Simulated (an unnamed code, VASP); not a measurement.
Two plane-wave programs on GaN

The input INCAR:

```
SYSTEM = GaN
ALGO = Normal ; DIPOL = 0.5 0.5 0.654
EDIFF = 1E-7 ; ENCUT = 520
GGA = PS ; GGA_COMPAT = .FALSE.
IDIPOL = 3 ; ISIF = 2
ISMEAR = 0 ; LASPH = .TRUE.
LCHARG = .FALSE. ; LDIPOL = .TRUE.
LORBIT = 11 ; LORBMOM = .TRUE.
LREAL = .FALSE. ; LSORBIT = .TRUE.
LWAVE = .FALSE. ; MAGMOM = 0 0 0 0 0 0
NBANDS = 30 ; NELM = 150
PREC = Accurate ; SIGMA = 0.04
```

Contents of KPOINTS:

```
k-points
0
G
  12 12 1
  0 0 0
```

POSCAR

```
GaN
1.0
    3.2384901340      0.0000000000      0.0000000000
   -1.6192450670      2.8046147259      0.0000000000
    0.0000000000      0.0000000000     21.5600000000
Ga N
1 1
Direct
    0.3333333333      0.6666666667      0.6542400182
    0.0000000000      0.0000000000      0.6546255316
```

Input for the unnamed code:

```yaml
crystal:
  lattice:
    - [3.238490134, 0.0, 0.0]
    - [-1.619245067, 2.8046147259, 0.0]
    - [0.0, 0.0, 21.56]
  atoms:
    - { symbol: Ga, position: [0.3333333333, 0.6666666667, 0.6542400182] }
    - { symbol: "N", position: [0.0, 0.0, 0.6546255316] }
basis:
  ecutwfc: 420
kpoints:
  mp_grid: { grid: [12, 12, 1] }
hamiltonian:
  xc: pbesol
  pseudopotentials: { kind: paw_fr, paw: { folder: soft_1 } }
scf:
  occupations: { method: gaussian, width: 0.04 }
  n_extra_bands: 12
  max_iter: 160
output:
  forces: true
  eigenvalues: true
  write_density: true
  write_potential: true
  elf: true
  volumetric_format: npy
magnetization:
  noncollinear: true
  spin_orbit: true
efield:
  axis: 3
  dipole_correction: true
```

Alike in both runs: task single point; functional PBEsol; k mesh 12 × 12 × 1; occupations gaussian, width 0.04 eV; non-collinear spin, spin-orbit coupling.

|  | VASP | unnamed code |
| --- | --- | --- |
| version | VASP 6.6.1 | unnamed code |
| potentials or method | VASP PAW PBE potentials, release 64 (Ga_d, N) | plane waves, PAW |
| plane-wave cutoff (eV) | 520 | 420 |
| valence electrons in the cell | 18 | 18 |

The unnamed code gave:

| Item | Value |
| --- | --- |
| gap on the k mesh at the Fermi level (eV) | 2.01 |
| least direct gap on the mesh (eV) | 2.38 |
| rms of the force components (eV/Å) | 0.019 |
| net moment per atom (μB) | 0.00 |

Question: Which values does VASP return?

Answer: gap on the k mesh at the Fermi level (eV): 2.01; least direct gap on the mesh (eV): 2.39; rms of the force components (eV/Å): 0.019; net moment per atom (μB): 0.00.

Atom by atom the forces differ by 0.000 eV/Å (rms over components). The unnamed code warned: «pseudo_functional_mismatch».

Caveats: the PAW data sets were made with another functional, which shifts forces and pressure a little (VASP).

How long it took:

- unnamed code: 16 s of wall time on 2 threads of an Intel Xeon Platinum 8375C (Ice Lake), started by `dft run input.yaml --threads 2 --pin off --max-ram 5120MiB --backend cpu --events-out ev --progress --plain --runs-dir out`.

Each time is that of a single run on a shared host, so it is rough. A run may also have computed things that aren't shown. The unnamed code was a development build. These times show the scale of the cost.
